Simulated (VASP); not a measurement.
# Cs₂SnI₆: phonons on a machine-learned force field

Cs₂SnI₆, Fm-3m (no. 225), 9 atoms in the cell. LDA, phonons by finite differences on a machine-learned force field; PAW potentials Cs_sv, I, Sn (LDA set).

Atoms in the training cell: 36; Temperature the field is meant for (K): 500.

## Input

INCAR.step1:
```
  ML_LMLFF = T
  ML_MODE = run
  LWAVE = F
  LCHARG = F
  IBRION = 2
  ISIF = 3
  NSW = 300
  EDIFFG = -1E-4
```

INCAR.step2:
```
  ML_LMLFF = T
  ML_MODE = run
  LWAVE = F
  LCHARG = F
  IBRION = 6
  NFREE = 4
  POTIM = 0.015
  NSW = 1
  ISIF = 2
  LPHON_DISPERSION = T
  PHON_NWRITE = -3
```

KPOINTS:
```
k-points
0
Gamma
  1 1 1
```

QPOINTS:
```
path GXWKGLUWLK,UX
10
line-mode
reciprocal
 0.0000000000  0.0000000000  0.0000000000  G
 0.5000000000  0.0000000000  0.5000000000  X

 0.5000000000  0.0000000000  0.5000000000  X
 0.5000000000  0.2500000000  0.7500000000  W

 0.5000000000  0.2500000000  0.7500000000  W
 0.3750000000  0.3750000000  0.7500000000  K

 0.3750000000  0.3750000000  0.7500000000  K
 0.0000000000  0.0000000000  0.0000000000  G

 0.0000000000  0.0000000000  0.0000000000  G
 0.5000000000  0.5000000000  0.5000000000  L

 0.5000000000  0.5000000000  0.5000000000  L
 0.6250000000  0.2500000000  0.6250000000  U

 0.6250000000  0.2500000000  0.6250000000  U
 0.5000000000  0.2500000000  0.7500000000  W

 0.5000000000  0.2500000000  0.7500000000  W
 0.5000000000  0.5000000000  0.5000000000  L

 0.5000000000  0.5000000000  0.5000000000  L
 0.3750000000  0.3750000000  0.7500000000  K

 0.6250000000  0.2500000000  0.6250000000  U
 0.5000000000  0.0000000000  0.5000000000  X
```

POSCAR.step1:
```
Cs2SnI6
1.0
    0.0000000000      5.8138000000      5.8138000000
    5.8138000000      0.0000000000      5.8138000000
    5.8138000000      5.8138000000      0.0000000000
Cs I Sn
2 6 1
Direct
    0.7500000000      0.7500000000      0.7500000000
    0.2500000000      0.2500000000      0.2500000000
    0.7546400000      0.7546400000      0.2453600000
    0.2453600000      0.2453600000      0.7546400000
    0.7546400000      0.2453600000      0.7546400000
    0.2453600000      0.7546400000      0.7546400000
    0.2453600000      0.7546400000      0.2453600000
    0.7546400000      0.2453600000      0.2453600000
    0.0000000000      0.0000000000      0.0000000000
```

POSCAR.step2:
```
Cs2SnI6
1.0
    0.0000000000     23.2552000000     23.2552000000
   23.2552000000      0.0000000000     23.2552000000
   23.2552000000     23.2552000000      0.0000000000
Cs I Sn
128 384 64
Direct
    0.1875000000      0.1875000000      0.1875000000
    0.1875000000      0.1875000000      0.4375000000
    0.1875000000      0.1875000000      0.6875000000
    0.1875000000      0.1875000000      0.9375000000
    0.1875000000      0.4375000000      0.1875000000
    0.1875000000      0.4375000000      0.4375000000
    0.1875000000      0.4375000000      0.6875000000
    0.1875000000      0.4375000000      0.9375000000
    0.1875000000      0.6875000000      0.1875000000
    0.1875000000      0.6875000000      0.4375000000
    0.1875000000      0.6875000000      0.6875000000
    0.1875000000      0.6875000000      0.9375000000
    0.1875000000      0.9375000000      0.1875000000
    0.1875000000      0.9375000000      0.4375000000
    0.1875000000      0.9375000000      0.6875000000
    0.1875000000      0.9375000000      0.9375000000
    0.4375000000      0.1875000000      0.1875000000
    0.4375000000      0.1875000000      0.4375000000
    0.4375000000      0.1875000000      0.6875000000
    0.4375000000      0.1875000000      0.9375000000
    0.4375000000      0.4375000000      0.1875000000
    0.4375000000      0.4375000000      0.4375000000
    0.4375000000      0.4375000000      0.6875000000
    0.4375000000      0.4375000000      0.9375000000
    0.4375000000      0.6875000000      0.1875000000
    0.4375000000      0.6875000000      0.4375000000
    0.4375000000      0.6875000000      0.6875000000
    0.4375000000      0.6875000000      0.9375000000
    0.4375000000      0.9375000000      0.1875000000
    0.4375000000      0.9375000000      0.4375000000
    0.4375000000      0.9375000000      0.6875000000
    0.4375000000      0.9375000000      0.9375000000
    0.6875000000      0.1875000000      0.1875000000
    0.6875000000      0.1875000000      0.4375000000
    0.6875000000      0.1875000000      0.6875000000
    0.6875000000      0.1875000000      0.9375000000
    0.6875000000      0.4375000000      0.1875000000
    0.6875000000      0.4375000000      0.4375000000
    0.6875000000      0.4375000000      0.6875000000
    0.6875000000      0.4375000000      0.9375000000
    0.6875000000      0.6875000000      0.1875000000
    0.6875000000      0.6875000000      0.4375000000
    0.6875000000      0.6875000000      0.6875000000
    0.6875000000      0.6875000000      0.9375000000
    0.6875000000      0.9375000000      0.1875000000
    0.6875000000      0.9375000000      0.4375000000
    0.6875000000      0.9375000000      0.6875000000
    0.6875000000      0.9375000000      0.9375000000
    0.9375000000      0.1875000000      0.1875000000
    0.9375000000      0.1875000000      0.4375000000
    0.9375000000      0.1875000000      0.6875000000
    0.9375000000      0.1875000000      0.9375000000
    0.9375000000      0.4375000000      0.1875000000
    0.9375000000      0.4375000000      0.4375000000
    0.9375000000      0.4375000000      0.6875000000
    0.9375000000      0.4375000000      0.9375000000
    0.9375000000      0.6875000000      0.1875000000
    0.9375000000      0.6875000000      0.4375000000
    0.9375000000      0.6875000000      0.6875000000
    0.9375000000      0.6875000000      0.9375000000
    0.9375000000      0.9375000000      0.1875000000
    0.9375000000      0.9375000000      0.4375000000
    0.9375000000      0.9375000000      0.6875000000
    0.9375000000      0.9375000000      0.9375000000
    0.0625000000      0.0625000000      0.0625000000
    0.0625000000      0.0625000000      0.3125000000
    0.0625000000      0.0625000000      0.5625000000
    0.0625000000      0.0625000000      0.8125000000
[... 456 lines left out ...]
    0.0000000000      0.7500000000      0.0000000000
    0.0000000000      0.7500000000      0.2500000000
    0.0000000000      0.7500000000      0.5000000000
    0.0000000000      0.7500000000      0.7500000000
    0.2500000000      0.0000000000      0.0000000000
    0.2500000000      0.0000000000      0.2500000000
    0.2500000000      0.0000000000      0.5000000000
    0.2500000000      0.0000000000      0.7500000000
    0.2500000000      0.2500000000      0.0000000000
    0.2500000000      0.2500000000      0.2500000000
    0.2500000000      0.2500000000      0.5000000000
    0.2500000000      0.2500000000      0.7500000000
    0.2500000000      0.5000000000      0.0000000000
    0.2500000000      0.5000000000      0.2500000000
    0.2500000000      0.5000000000      0.5000000000
    0.2500000000      0.5000000000      0.7500000000
    0.2500000000      0.7500000000      0.0000000000
    0.2500000000      0.7500000000      0.2500000000
    0.2500000000      0.7500000000      0.5000000000
    0.2500000000      0.7500000000      0.7500000000
    0.5000000000      0.0000000000      0.0000000000
    0.5000000000      0.0000000000      0.2500000000
    0.5000000000      0.0000000000      0.5000000000
    0.5000000000      0.0000000000      0.7500000000
    0.5000000000      0.2500000000      0.0000000000
    0.5000000000      0.2500000000      0.2500000000
    0.5000000000      0.2500000000      0.5000000000
    0.5000000000      0.2500000000      0.7500000000
    0.5000000000      0.5000000000      0.0000000000
    0.5000000000      0.5000000000      0.2500000000
    0.5000000000      0.5000000000      0.5000000000
    0.5000000000      0.5000000000      0.7500000000
    0.5000000000      0.7500000000      0.0000000000
    0.5000000000      0.7500000000      0.2500000000
    0.5000000000      0.7500000000      0.5000000000
    0.5000000000      0.7500000000      0.7500000000
    0.7500000000      0.0000000000      0.0000000000
    0.7500000000      0.0000000000      0.2500000000
    0.7500000000      0.0000000000      0.5000000000
    0.7500000000      0.0000000000      0.7500000000
    0.7500000000      0.2500000000      0.0000000000
    0.7500000000      0.2500000000      0.2500000000
    0.7500000000      0.2500000000      0.5000000000
    0.7500000000      0.2500000000      0.7500000000
    0.7500000000      0.5000000000      0.0000000000
    0.7500000000      0.5000000000      0.2500000000
    0.7500000000      0.5000000000      0.5000000000
    0.7500000000      0.5000000000      0.7500000000
    0.7500000000      0.7500000000      0.0000000000
    0.7500000000      0.7500000000      0.2500000000
    0.7500000000      0.7500000000      0.5000000000
    0.7500000000      0.7500000000      0.7500000000
```

Commands (each step's output is kept before the next begins):
```
cat potpaw_LDA.64/Cs_sv/POTCAR potpaw_LDA.64/I/POTCAR potpaw_LDA.64/Sn/POTCAR > POTCAR
cp ../ML_FF.fit ML_FF
cp INCAR.step1 INCAR
cp POSCAR.step1 POSCAR
mpirun -np 1 vasp_gam > vasp.out
cp INCAR.step2 INCAR
cp POSCAR.step2 POSCAR
mpirun -np 8 vasp_gam > vasp.out
```

## Result

- Highest frequency (cm⁻¹): 163
- Lowest frequency, negative if imaginary (cm⁻¹): -31.2
- Atoms in the supercell: 576

Frequencies at the named points (cm⁻¹):

| Point | Frequencies |
|---|---|
| G | -31, -31, -31, -0, -0, 0, 27, 27, 27, 29, 29, 29, 35, 35, 35, 56, 56, 56, 67, 67, 67, 94, 94, 99, 160, 160, 160 |
| X | -27, -2, -2, 13, 13, 24, 27, 28, 28, 28, 28, 32, 38, 40, 40, 56, 63, 63, 69, 69, 70, 96, 101, 105, 160, 161, 161 |
| W | -16, -16, -1, 11, 20, 20, 24, 26, 26, 28, 30, 32, 39, 39, 40, 60, 60, 63, 68, 70, 70, 98, 100, 106, 161, 161, 161 |
| K | -22, -10, -5, 6, 18, 21, 25, 26, 27, 27, 28, 32, 39, 40, 40, 58, 62, 62, 68, 69, 70, 97, 100, 106, 160, 161, 161 |
| L | -22, -12, -12, -10, -10, 19, 23, 26, 26, 27, 29, 29, 34, 41, 41, 58, 60, 60, 65, 69, 69, 99, 99, 106, 160, 160, 163 |
| U | -22, -10, -5, 6, 18, 21, 25, 26, 27, 27, 28, 32, 39, 40, 40, 58, 62, 62, 68, 69, 70, 97, 100, 106, 160, 161, 161 |

Limits: Negative frequencies stand for imaginary ones: by this field the lattice is unstable there, or the field fails; DFT wasn't run to tell which; the field has no long-range dipole term, so there is no LO-TO splitting; the phonons are those of the given lattice: the second step repeats it, not the cell that the first step relaxed.

VASP 6.6.1 took 89 s on 8 cores (AMD EPYC 9R45 (Zen 5)), a shared host.
